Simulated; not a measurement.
# Notes on YB2

```
Y B
1.0
     1.67244    2.89676    0.00000
    -1.67244    2.89676    0.00000
     0.00000    0.00000    3.73778
Y B
1 2
Direct
  0.00000 0.00000 0.00000
  0.33330 0.33340 0.50000
  0.66660 0.66670 0.50000
```

Single point with r2SCAN, no spin polarisation. Cutoff 500 eV, PAW datasets, 12×12×9 Γ-centred k mesh, fermi-dirac filling (width 0.1 eV).

How is the charge shared?

Bader charges in e: Y +1.67, B -0.83. In the mean Y gives up most and B takes most.

What does the stress say?

The pressure is 1.3 GPa (compression positive), so with the atoms held at these fractions the cell would first expand. The principal stresses -3.2, -3.2, 10.2 GPa differ, so its shape would change too.

Is there a gap?

It is a metal, with about 0.81 states/eV a cell as the mean within 0.25 eV of the Fermi level, mostly Y d (63 %) and B p (34 %).

Origin: a known structure type with other elements, at an estimated volume, so it need not be a known compound.

Timing: the run behind this (3 atoms in its input) needed 22 s of wall time on one thread (processor not recorded). The program was a development build.
